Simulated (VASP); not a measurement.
# Be$_{2}$C in VASP 6.6.1, single-point calculation

INCAR

```
LCHARG = .FALSE.
NSW = 0
GGA = PE
IBRION = -1
EDIFF = 1E-7
LASPH = .TRUE.
SIGMA = 0.2
ISMEAR = -5
NBANDS = 11
ENCUT = 520
NELM = 120
PREC = Accurate
LREAL = .FALSE.
ISIF = 2
LWAVE = .FALSE.
```

KPOINTS

```
KPOINTS created by Atomic Simulation Environment
0
Gamma
10 10 10
0 0 0
```

POSCAR

```
C  Be
 1.0000000000000000
     0.0464986634000000    2.1529721609000001    2.1529721609000001
     2.1529721609000001    0.0464986634000000    2.1529721609000001
     2.1529721609000001    2.1529721609000001    0.0464986634000000
 C   Be
   1   2
Cartesian
  0.0000000000000000  0.0000000000000000 -0.0000000000000000
  1.0910136547713847  1.0910136547713847  1.0910136547713849
  3.2614293304286148  3.2614293304286148  3.2614293304286144
```

The recommended PBE PAW datasets give the neutral cell 8 valence electrons.

Command

```
mpirun -np 1 vasp_std
```

How does this run end, and what does it give?

It converged. Results: gap between bands v and c on the k mesh 1.12 eV; least direct gap on the k mesh 3.60 eV; pressure 11.4 GPa; largest force 0.03 eV/Å. Band v is the last that the valence electrons fill when counted band by band, and c is the next.

OSZICAR

```
N       E                     dE             d eps       ncg     rms          rms(c)
DAV:   1     0.296161308760E+01    0.29616E+01   -0.40062E+03  2560   0.668E+02
DAV:   2    -0.179042950427E+02   -0.20866E+02   -0.20005E+02  3382   0.123E+02
DAV:   3    -0.185777729622E+02   -0.67348E+00   -0.67088E+00  3376   0.171E+01
DAV:   4    -0.185808203461E+02   -0.30474E-02   -0.30464E-02  2990   0.129E+00
DAV:   5    -0.185808330761E+02   -0.12730E-04   -0.12730E-04  3268   0.749E-02    0.553E+00
DAV:   6    -0.174766078079E+02    0.11042E+01   -0.30862E+00  2654   0.847E+00    0.224E+00
DAV:   7    -0.174124780962E+02    0.64130E-01   -0.21454E-01  3200   0.313E+00    0.132E+00
DAV:   8    -0.174026864560E+02    0.97916E-02   -0.12629E-02  2785   0.124E+00    0.207E-01
DAV:   9    -0.174024964117E+02    0.19004E-03   -0.32471E-04  3170   0.119E-01    0.111E-01
DAV:  10    -0.174025032719E+02   -0.68602E-05   -0.12756E-04  2966   0.776E-02    0.104E-02
DAV:  11    -0.174025032516E+02    0.20267E-07   -0.13925E-05  3068   0.200E-02    0.359E-03
DAV:  12    -0.174025032969E+02   -0.45296E-07   -0.64202E-07  3047   0.600E-03
   1 F= -.17402503E+02 E0= -.17402503E+02  d E =0.000000E+00
```

On sound settings PBE gives a gap of 1.12 eV on its mesh and a pressure of 11.4 GPa for the intended cell.

Cost: the VASP run behind this (3 atoms in its input) took 12 s of wall time on one MPI rank of Intel Xeon Platinum 8488C. The host was shared with other jobs.
